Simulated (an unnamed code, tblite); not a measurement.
## A script for LiLaO2 (GFN1-xTB)

These are simulated results from tblite 0.8.0, not measurements. The cell was built from a prototype and was relaxed with r2SCAN in plane waves (unnamed code). It may be hypothetical. All runs are without spin polarisation.

Space group R-3m (No. 166), trigonal; a = 3.631 Å, c = 15.116 Å in the conventional setting, 14.38 Å³ an atom. Around Li lie 6 O at 2.46 Å; around La lie 6 O at 2.43 Å; around O lie 3 La at 2.43 Å and 3 Li at 2.46 Å.

tblite solves periodic systems at the zone centre alone, so the script builds a cluster of 3×3×1 conventional cells (108 atoms), which folds in a coarse mesh of k points.

Input script:

```python
import json
from ase import Atoms
from ase.build import make_supercell
from ase.units import Bohr, GPa, Hartree
from tblite.interface import Calculator

atoms = Atoms(['Li', 'La', 'O', 'O'],
              cell=[[1.8155161, 1.04818871, 5.03883027], [-1.8155161, 1.04818871, 5.03883027], [0.0, -2.09637741, 5.03883027]],
              scaled_positions=[[1.0, 0.0, 0.0], [0.5, 0.5, 0.5], [0.247638685, 0.247638685, 0.247638685], [0.752361315, 0.752361315, 0.752361315]],
              pbc=True)
cluster = make_supercell(atoms, [[3, -3, 0], [0, 3, -3], [1, 1, 1]])
calc = Calculator('GFN1-xTB', cluster.numbers, cluster.positions / Bohr, lattice=cluster.cell[:] / Bohr, periodic=cluster.pbc)
calc.set('temperature', 0.02 / Hartree)
calc.set('max-iter', 150)
res = calc.singlepoint()
levels = res.get('orbital-energies') * Hartree
nv = round(res.get('orbital-occupations').sum() / 2)
cells = len(cluster) // len(atoms)
out = {'energy_per_cell': res.get('energy') * Hartree / cells, 'homo': levels[nv - 1], 'lumo': levels[nv],
       'stress': (-res.get('virial') * Hartree / cluster.get_volume() / GPa).tolist(), 'charges': res.get('charges')[:len(atoms)].tolist(), 'electrons': 2 * nv / cells}
json.dump(out, open('results.json', 'w'))
for key, value in out.items():
    print(key, value)
```

Command: `python run.py`.

Output:

```
------------------------------------------------------------
  cycle        total energy    energy error   density error
------------------------------------------------------------
      1     -235.5743745106  -2.3498984E+02   1.2502147E+00
      2     -715.2512948420  -4.7967692E+02   3.7362424E+00
      3     -257.0136730968   4.5823762E+02   8.7966339E-01
      4     -273.6605314340  -1.6646858E+01   5.9620791E-01
      5     -272.9773872113   6.8314422E-01   5.7474976E-01
      6     -270.2292782216   2.7481090E+00   4.8502274E-01
      7     -278.7729062241  -8.5436280E+00   3.7922632E-01
      8     -279.7168901538  -9.4398393E-01   3.4448248E-01
      9     -285.5692652896  -5.8523751E+00   5.6973308E-02
     10     -285.5942690380  -2.5003748E-02   6.2219336E-02
     11     -279.9163769151   5.6778921E+00   3.3550006E-01
     12     -279.2008990103   7.1547790E-01   3.5262154E-01
     13     -267.9523984845   1.1248501E+01   6.4020675E-01
     14     -279.4697804917  -1.1517382E+01   3.1028593E-01
     15     -279.5794655899  -1.0968510E-01   3.3820578E-01
     16     -277.4647620882   2.1147035E+00   3.9924430E-01
     17     -278.6167278517  -1.1519658E+00   3.6428300E-01
     18     -283.8422093326  -5.2254815E+00   1.8771768E-01
     19     -283.8417152100   4.9412266E-04   1.8732929E-01
     20     -284.2586857804  -4.1697057E-01   1.6482875E-01
     21     -285.2563128828  -9.9762710E-01   9.1614743E-02
     22     -284.9482301422   3.0808274E-01   1.1791068E-01
     23     -285.2650234672  -3.1679333E-01   8.7129002E-02
     24     -285.5988843212  -3.3386085E-01   2.6839994E-02
     25     -285.5539851346   4.4899187E-02   3.8331703E-02
     26     -285.6068105915  -5.2825457E-02   2.7303196E-02
     27     -285.6343578708  -2.7547279E-02   1.2119669E-02
     28     -285.3395984361   2.9475943E-01   7.4191537E-02
     29     -285.5816544049  -2.4205597E-01   3.2490344E-02
     30     -285.0187300181   5.6292439E-01   1.0703101E-01
     31     -284.7105555668   3.0817445E-01   1.3367828E-01
     32     -278.0968585481   6.6136970E+00   4.0314898E-01
     33     -280.6127104733  -2.5158519E+00   3.2877060E-01
     34     -285.6150843075  -5.0023738E+00   2.1150186E-02
     35     -281.6853649853   3.9297193E+00   2.6418603E-01
     36     -285.5962051230  -3.9108401E+00   2.9464055E-02
     37     -285.3466444550   2.4956067E-01   7.4537276E-02
     38     -285.6290895215  -2.8244507E-01   1.2899413E-02
     39     -285.6304388168  -1.3492954E-03   1.3912853E-02
     40     -285.6099314422   2.0507375E-02   2.4009683E-02
     41     -285.6137442225  -3.8127803E-03   2.2873665E-02
     42     -285.5198478516   9.3896371E-02   4.7557094E-02
     43     -285.4528471065   6.7000745E-02   5.9595220E-02
     44     -285.5558841604  -1.0303705E-01   4.0264851E-02
     45     -285.6343596057  -7.8475445E-02   1.1038077E-02
     46     -285.3920516630   2.4230794E-01   6.7367374E-02
     47     -285.6012024594  -2.0915080E-01   2.7229029E-02
     48     -284.9590051054   6.4219735E-01   1.1482035E-01
     49     -285.5140896051  -5.5508450E-01   4.9020905E-02
     50     -285.1049208331   4.0916877E-01   9.8711607E-02
     51     -285.1600691851  -5.5148352E-02   9.3449589E-02
     52     -285.6224926442  -4.6242346E-01   1.8720801E-02
     53     -284.0375931181   1.5848995E+00   1.7820193E-01
     54     -284.3239729680  -2.8637985E-01   1.6110112E-01
     55     -285.3017780114  -9.7780504E-01   7.8918475E-02
     56     -284.6149443962   6.8683362E-01   1.3596315E-01
     57     -285.5930543442  -9.7810995E-01   2.9827734E-02
     58     -285.2627165400   3.3033780E-01   8.5217771E-02
     59     -285.1309931937   1.3172335E-01   9.9071486E-02
     60     -285.6312190046  -5.0022581E-01   1.4029713E-02
     61     -285.1819367658   4.4928224E-01   9.1454384E-02
     62     -285.4798142521  -2.9787749E-01   5.4378739E-02
     63     -285.5428125151  -6.2998263E-02   4.3346085E-02
     64     -285.6096810305  -6.6868515E-02   2.4445222E-02
     65     -285.6300046421  -2.0323612E-02   1.4603050E-02
     66     -285.6008708520   2.9133790E-02   2.7442678E-02
     67     -285.6105244919  -9.6536399E-03   2.3875890E-02
     68     -285.6402748125  -2.9750321E-02   4.2974859E-03
     69     -285.6411317445  -8.5693198E-04   1.7581737E-03
     70     -285.6407753541   3.5639032E-04   3.0595279E-03
     71     -285.6408873098  -1.1195571E-04   2.7261878E-03
     72     -285.6400776793   8.0963057E-04   4.7171882E-03
     73     -285.6409143757  -8.3669642E-04   2.6524990E-03
     74     -285.6407131393   2.0123642E-04   3.2746011E-03
     75     -285.6398448089   8.6833041E-04   5.1656628E-03
     76     -285.6405288757  -6.8406687E-04   3.7659298E-03
     77     -285.6411212547  -5.9237901E-04   1.8500690E-03
     78     -285.6410945257   2.6729045E-05   1.9870396E-03
     79     -285.6404829772   6.1154851E-04   3.9032440E-03
     80     -285.6410837363  -6.0075910E-04   2.0444365E-03
     81     -285.6411303353  -4.6599051E-05   1.8254557E-03
     82     -285.6410857430   4.4592304E-05   2.0360538E-03
     83     -285.6410850156   7.2742688E-07   2.0482036E-03
     84     -285.6411580517  -7.3036044E-05   1.6912545E-03
     85     -285.6411513923   6.6593749E-06   1.7304953E-03
     86     -285.6412116036  -6.0211345E-05   1.3784108E-03
     87     -285.6412595033  -4.7899633E-05   1.0162770E-03
     88     -285.6412900753  -3.0572049E-05   6.9100925E-04
     89     -285.6412890926   9.8269766E-07   7.1220872E-04
     90     -285.6412955634  -6.4707688E-06   6.2387803E-04
     91     -285.6413090691  -1.3505706E-05   3.7658041E-04
     92     -285.6413127470  -3.6779137E-06   2.7803426E-04
     93     -285.6413117699   9.7706192E-07   3.1007950E-04
     94     -285.6413111990   5.7094297E-07   3.3220424E-04
     95     -285.6413135315  -2.3325245E-06   2.5921001E-04
     96     -285.6413145632  -1.0316661E-06   2.2111005E-04
     97     -285.6413158456  -1.2823871E-06   1.6533164E-04
     98     -285.6413160768  -2.3125062E-07   1.5633864E-04
     99     -285.6413162118  -1.3493326E-07   1.5519521E-04
    100     -285.6413161743   3.7492327E-08   1.6709923E-04
    101     -285.6413165959  -4.2161361E-07   1.4727075E-04
    102     -285.6413175596  -9.6370684E-07   8.7461915E-05
    103     -285.6413177612  -2.0165470E-07   6.8190254E-05
    104     -285.6413178901  -1.2885039E-07   5.5658460E-05
    105     -285.6413179834  -9.3318988E-08   4.8496382E-05
    106     -285.6413178860   9.7432292E-08   6.9326451E-05
    107     -285.6413179071  -2.1087487E-08   6.9312320E-05
    108     -285.6413179147  -7.6450988E-09   7.0160639E-05
    109     -285.6413181497  -2.3502747E-07   3.2732685E-05
    110     -285.6413181206   2.9131229E-08   4.1602272E-05
    111     -285.6413180558   6.4837991E-08   5.5003951E-05
    112     -285.6413180442   1.1558711E-08   5.7212907E-05
    113     -285.6413181555  -1.1124644E-07   3.5029366E-05
    114     -285.6413181898  -3.4304378E-08   2.4581972E-05
    115     -285.6413181311   5.8696799E-08   4.0983202E-05
    116     -285.6413181470  -1.5968794E-08   3.7293680E-05
    117     -285.6413182070  -6.0010450E-08   1.7354131E-05
------------------------------------------------------------

energy_per_cell -287.87763608299383
homo -15.805138559349318
lumo -15.695091550604813
stress [[-5.2269340656136025, -0.0009652215061190628, 9.821445846746137e-06], [-0.0009652215061188719, -5.2280487291892985, 8.768160808234755e-06], [9.821445846664898e-06, 8.768160808233779e-06, -5.589479728118587]]
charges [0.5007863542756912, 0.7405959125868956, -0.6206779491186958, -0.6206981751914906]
electrons 16.0
```

The cycle table is in hartree for the whole cluster, and the lines after it are in eV (the energy for one cell). The printed stress is in GPa and positive in compression, and the pressure is its mean diagonal.

GFN1-xTB gives a gap of 0.11 eV. On the same cell, plane-wave PBE (unnamed code, 8×8×8 k points and the special points) gives a gap of 4.05 eV and r2SCAN a gap of 4.49 eV; on shared hosts these took about 5.4 and 14 core-seconds on the 4-atom cell. Spin-orbit coupling, left out in all these runs, can cut or reorder the gap by tenths of an eV, up to about 1 eV with Pb or Bi. xTB was fitted to molecules, so gaps, charges and pressures of solids can be far off, and the gap also depends on the size of the cluster.

The pressure on this cell is -5.3 GPa (positive in compression).

xTB was fitted mostly to molecules, and a small cluster samples few k points, so gaps, pressures and kinks along a curve can be far from a solid's.

Spin-orbit coupling is left out.
